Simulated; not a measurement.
AlGaO3 on the sites of the corundum structure (relaxed group R-3) was relaxed with 3 functionals in a plane-wave code, cell and atoms free, the symmetry of the start kept (meshes: PBE 6×6×6, r2SCAN 6×6×6, PBEsol 6×6×6). The structure was generated, not taken from experiment, and needn't be the ground state; spin polarisation is off.

The PBEsol result:
```yaml
crystal:
  lattice:
    - [2.44185, 1.40980, 4.41758]
    - [-2.44185, 1.40980, 4.41758]
    - [0.00000, -2.81960, 4.41758]
  atoms:
    - { symbol: Al, position: [0.84915, 0.84915, 0.84915] }
    - { symbol: Ga, position: [0.64119, 0.64119, 0.64119] }
    - { symbol: Ga, position: [0.35881, 0.35881, 0.35881] }
    - { symbol: Al, position: [0.15085, 0.15085, 0.15085] }
    - { symbol: O, position: [0.76296, 0.44318, 0.05212] }
    - { symbol: O, position: [0.94788, 0.23704, 0.55682] }
    - { symbol: O, position: [0.05212, 0.76296, 0.44318] }
    - { symbol: O, position: [0.44318, 0.05212, 0.76296] }
    - { symbol: O, position: [0.55682, 0.94788, 0.23704] }
    - { symbol: O, position: [0.23704, 0.55682, 0.94788] }
```

It is trigonal, R-3 (No. 148); a = 4.884 Å, c = 13.253 Å in the conventional setting, 9.12 Å³ an atom. Around Al lie 6 O at 1.88–1.96 Å; around Ga lie 6 O at 1.92–2.10 Å; around O lie 2 Al at 1.88–1.96 Å and 2 Ga at 1.92–2.10 Å.

Q: Order the functionals by the relaxed volume, smallest first.
A. PBE
B. PBEsol
C. r2SCAN

A: C (9.06 Å³/atom), B (9.12 Å³/atom), A (9.40 Å³/atom).

Q: How does the cell change with r2SCAN?

A: a = 4.868 Å, c = 13.241 Å; the volume differs by -0.7 % from PBEsol's. Al has 6 O at 1.87–1.96 Å; Ga has 6 O at 1.91–2.09 Å; O has 2 Al at 1.87–1.96 Å and 2 Ga at 1.91–2.09 Å.

Q: What lattice does PBE give?

A: a = 4.929 Å, c = 13.400 Å; the volume differs by +3.0 % from PBEsol's. Around Al lie 6 O at 1.89–1.98 Å; around Ga lie 6 O at 1.93–2.13 Å; around O lie 2 Al at 1.89–1.98 Å and 2 Ga at 1.93–2.13 Å.

Wall times with 10 atoms in the input: PBE band structure, 4.9 s; PBEsol relaxation, 22 s; PBE relaxation, 29 s; r2SCAN relaxation, 39 s. They ran on 4 threads of Arm Neoverse V1. Launch command: `dft run input.yaml --threads 4 --pin off --max-ram 6451MiB --backend cpu --events-out ev --progress --plain --runs-dir out`. The times give a sense of scale, and aren't a controlled comparison. The hosts were shared, so the times are rough. The program was a development build.
